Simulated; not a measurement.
GaBO3: relaxed-ion elastic tensor

All numbers below come from DFT PBE, scalar-relativistic, plane waves, PAW. Settings: 420 eV plane-wave cutoff, Γ-centred 6×6×6 mesh, fixed occupations. No spin polarisation.

Equilibrium structure at this level:
```yaml
crystal:
  lattice:
    - [2.31341, 1.33565, 4.80745]
    - [-2.31341, 1.33565, 4.80745]
    - [0.00000, -2.67130, 4.80745]
  atoms:
    - { symbol: Ga, position: [0.00000, 0.00000, 0.00000] }
    - { symbol: Ga, position: [0.50000, 0.50000, 0.50000] }
    - { symbol: B, position: [0.25000, 0.25000, 0.25000] }
    - { symbol: B, position: [0.75000, 0.75000, 0.75000] }
    - { symbol: O, position: [0.25000, 0.54933, 0.95067] }
    - { symbol: O, position: [0.54933, 0.95067, 0.25000] }
    - { symbol: O, position: [0.95067, 0.25000, 0.54933] }
    - { symbol: O, position: [0.45067, 0.04933, 0.75000] }
    - { symbol: O, position: [0.75000, 0.45067, 0.04933] }
    - { symbol: O, position: [0.04933, 0.75000, 0.45067] }
```

The cell has the calcite type, in a space group that the part of the Crystallography Open Database at hand lists for this formula; it was reached from a generator's guess.

**Question.** Give the relaxed-ion elastic constants (GPa, Voigt order xx yy zz yz xz xy, on the Cartesian axes of the cell above).

**Answer.**
C11 = 389.8, C12 = 148.1, C13 = 93.4, C14 = 10.3, C22 = 389.8, C23 = 93.4, C24 = -10.3, C33 = 255.5, C44 = 77.0, C55 = 77.0, C56 = 10.4, C66 = 120.8 GPa; the others vanish.

**Question.** Is the crystal stable against homogeneous strain?

**Answer.** Yes: the least eigenvalue of the tensor is 74.7 GPa.

**Question.** And the moduli of a polycrystal (Hill averages)?

**Answer.** B = 184 GPa, G = 98 GPa, E = 251 GPa, ν = 0.27.

Run time: the PBE elastic-constant run behind this (10 atoms in its input) needed 8.7 min (wall time) on one thread of AMD EPYC 7R43 (Zen 3), with a peak memory of 0.61 GiB. Command: `dft run input.yaml --threads 1 --pin off --max-ram 2560MiB --backend cpu --events-out ev --progress --plain --runs-dir out`. The host was shared, so the time is rough. The program was a development build.
